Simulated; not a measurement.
# Is this CoSi6Ni2 structure a true minimum?

The structure comes from a generated guess, relaxed at this level; another structure or a mixture of phases may lie lower.

All numbers below come from DFT PBE, scalar-relativistic, plane waves, PAW. Settings: cutoff 420 eV, Γ-centred mesh 14×14×14 on the computed 9-atom cell, Gaussian smearing of 0.10 eV; no spin polarisation.

The cell below (9 atoms, space group I4/mmm (No. 139)) is relaxed within its symmetry.

```
CELL_PARAMETERS angstrom
-1.91000 1.91000 8.09058
1.91000 -1.91000 8.09058
1.91000 1.91000 -8.09058
ATOMIC_POSITIONS crystal
Co 0.00000 0.00000 0.00000
Si 0.75000 0.25000 0.50000
Si 0.41857 0.91857 0.50000
Si 0.08143 0.58143 0.50000
Si 0.91857 0.41857 0.50000
Si 0.58143 0.08143 0.50000
Si 0.25000 0.75000 0.50000
Ni 0.66759 0.66759 0.00000
Ni 0.33241 0.33241 0.00000
```

For the test it was strained at random (σ = 1.5 % a component), the atoms were moved at random (σ = 0.10 Å), and all was relaxed again on a coarse 6×6×6 mesh (in the run’s order of axes) with 0.20 eV smearing, with no symmetry imposed.

Trial moments died out on the coarse mesh, so the last step has no spin; another magnetic start might hold.

Q: Is the structure stable against such a distortion?

A: It returns, within 1 meV/atom of the unmoved cell on that mesh and with the same symmetry when read at 0.1 Å. No instability shows in this cell; modes of other wave vectors, which need another repeat, aren't tested.

Wall-clock times with 9 atoms in the input, where recorded: PBE single point (2 runs), 3.5 to 16 s each; PBE cell relaxation (2 runs), 1.8 to 2 min each. They ran on 4 threads of Intel Xeon at 2.7 GHz. Launch command: `dft run input.yaml --threads 4 --pin off --max-ram 8192MiB --backend cpu --events-out ev --progress --plain --runs-dir out`. The times give a sense of scale, and aren't a controlled comparison. The hosts were shared, and the program was a development build.
